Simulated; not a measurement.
Al started in the widest void in corundum Al2O3, 121 atoms, charge +2

All numbers come from an electronic-structure code (PAW, plane waves, no spin–orbit coupling) at the single k point (¼, ¼, ¼) without its symmetry partners. The atoms were relaxed with PBEsol in a fixed cell; other functionals are single points on those atoms unless said otherwise. The valence top and gap of the host come from its small cell on a dense mesh, with the band extrema sought between the mesh points, lined up by the mean potential, PBEsol gap 6.03 eV, HSE06 gap 7.99 eV. The charge correction uses an assumed dielectric constant of 10.

Cell: a = 9.548 Å, b = 9.548 Å, c = 13.014 Å, α = 90.00°, β = 90.00°, γ = 120.00°.

Nearest atoms after relaxation, from the placed atom (for vacancies from the middle of the vacant sites): O at 1.92 Å, O at 1.93 Å, O at 1.93 Å, O at 1.98 Å, O at 1.99 Å, O at 1.99 Å, Al at 2.25 Å, Al at 2.39 Å.

Chemical potentials μ are those of reference phases of the elements at zero temperature by the same functional (the usual solids, diamond for C, grey Sn, and the molecules H2, N2, O2, F2, Cl2, Br2 and S8).

| functional | E(defect) − E(host) − Σ nμ + q·E_VBM (eV) | monopole (eV) | alignment (eV) | formation energy at E_F = VBM (eV) | moment (μB) | wall time, shared host |
| --- | --- | --- | --- | --- | --- | --- |
| PBEsol | -1.16 | 0.77 | 0.18 | -0.21 | 1.0 | 13 s on NVIDIA GB200 (relaxation) |
| HSE06 | -3.37 | 0.77 | 0.18 | -2.42 | 1.0 | 43 s on NVIDIA GB200 |

HSE06 one-electron levels near the gap (the ten most localised at most), from the host's valence top, not corrected for the charge's images:

```tsv
level (eV)	spin	filling	atoms sharing it	element of the atom with most weight
5.58	up	1.00	5.8	Al
```

All elements are taken at their own reference at once; growth conditions shift these energies, within the limits that competing phases set.

One k point and a cell of this size can leave errors of several tenths of an eV in such numbers.
